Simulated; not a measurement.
# CdO (zincblende type): a relaxation

Aim: a sound relaxation of CdO (zincblende type). The structure is shown as the input types it.

Computed with an electronic-structure code (Kohn-Sham DFT, with the functional, basis and potentials that each input names (as first typed), unless a step's input says otherwise).

## 1. The system as given

Symmetry: F-43m, No. 216, cubic system. Conventional cell: a = 4.843 Å, b = 4.843 Å, c = 4.843 Å, α = 90.00°, β = 90.00°, γ = 90.00°. Cd (site symmetry -43m) has 4 O at 2.10 Å as nearest neighbours. Around O (site symmetry -43m) lie 4 Cd at 2.10 Å.

Coordinates:

```cif
data_structure
_symmetry_space_group_name_H-M 'P 1'
_symmetry_Int_Tables_number 1
_cell_length_a 3.4244
_cell_length_b 3.4244
_cell_length_c 3.4244
_cell_angle_alpha 60.000
_cell_angle_beta 60.000
_cell_angle_gamma 60.000
_cell_volume 28.39
loop_
_atom_site_label
_atom_site_type_symbol
_atom_site_fract_x
_atom_site_fract_y
_atom_site_fract_z
_atom_site_occupancy
Cd1 Cd 0.00000 0.00000 0.00000 1
O1 O 0.25000 0.25000 0.25000 1
```

## 2. Running it

input.yaml reads:

```yaml
crystal:
  lattice:
    - [0.0, 2.4213926965, 2.4213926965]
    - [2.4213926965, 0.0, 2.4213926965]
    - [2.4213926965, 2.4213926965, 0.0]
  atoms:
    - { symbol: Cd, position: [0.0, 0.0, 0.0] }
    - { symbol: O, position: [0.25, 0.25, 0.25] }
kpoints:
  mp_grid: { grid: [13, 13, 13] }
scf:
  occupations: { method: fermi_dirac, width: 0.05 }
  max_iter: 100
hamiltonian:
  xc: pbe
  pseudopotentials: { kind: paw }
  hubbard: { sites: [{ species: O, l: p, u_eff: 40.0 }] }
output:
  forces: true
  stress: true
relax:
  f_tol: 0.005
  max_steps: 80
  cell: {}
```

The run is started by

```sh
$ dft run input.yaml --threads 1 --pin off --max-ram 2048MiB --backend cpu --events-out ev --progress --plain --runs-dir out
```

Q: Will this input give a usable result? If not, why, and what should change?

This run ends as converged. Convergence says nothing about whether the input makes sense.

The suspect setting: hamiltonian.hubbard.sites is [{species: O, l: p, u_eff: 40.0}]. The Hubbard parameter is far from any physical value.

The test: delete hamiltonian.hubbard.sites.

Of two timed runs behind this (inputs of 2 atoms), the shorter took 26 s of wall time and the longer 28 s, on one thread of Arm Neoverse V1. The hosts were shared, and the program was a development build.
